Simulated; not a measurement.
PtS2 as a single layer and stacked, in the program: the sheet was relaxed with r2SCAN, the bulk with r2SCAN+rVV10. The cells were built from prototypes, so some may not be known phases; spin polarisation is off.

2H monolayer:
```xyz
3
Lattice="3.4404 0.0000 0.0000 -1.7202 2.9795 0.0000 0.0000 0.0000 30.1235" Properties=species:S:1:pos:R:3 pbc="T T F"
Pt    0.0000    1.9863    9.0000
S     1.7202    0.9932   10.4059
S     1.7202    0.9932    7.5941
```
Periodic in the plane only; c spans the vacuum.

2H-MoS2 type:
Space group P6_3/mmc (No. 194). a = 3.440 Å, b = 3.440 Å, c = 10.712 Å, α = 90.00°, β = 90.00°, γ = 120.00°

| atom | site | symmetry | x | y | z |
| --- | --- | --- | --- | --- | --- |
| Pt | 2c | -6m2 | 0.3333 | 0.6667 | 0.2500 |
| S | 4f | 3m. | 0.6667 | 0.3333 | 0.3820 |

Bulk gaps (eV; d direct, i indirect): 2H-MoS2 type: PBE none (overlap 0.70), r2SCAN none (overlap 0.64).

**Question.** What happens to the gap in the single layer?

**Answer.** PBE none (overlap 0.69), r2SCAN none (overlap 0.65) eV. With PBE that is +0.01 eV against 2H-MoS2 type. With r2SCAN that is -0.01 eV against 2H-MoS2 type.

**Question.** How does the in-plane lattice length compare?

**Answer.** 3.440 Å in the sheet, 3.440 Å in 2H-MoS2 type (the functionals differ).

No spin-orbit coupling is included; it can move band edges with weight on the heavy atoms by tenths of an eV.

Where bands overlap the cell is a metal at that level, and these k meshes limit energies, forces and stress.

Timing: 4 of the runs behind this (inputs of 6 atoms) needed 6.1 to 62 s of wall time each, on 2 threads of AMD EPYC 7R13 (Zen 3). For example: PBE band structure, 6.1 s; r2SCAN single point, 9.8 s; r2SCAN+rVV10 relaxation, 62 s. The times give a sense of scale, and aren't a controlled comparison. The hosts were shared, so the times are rough. The program was a development build.
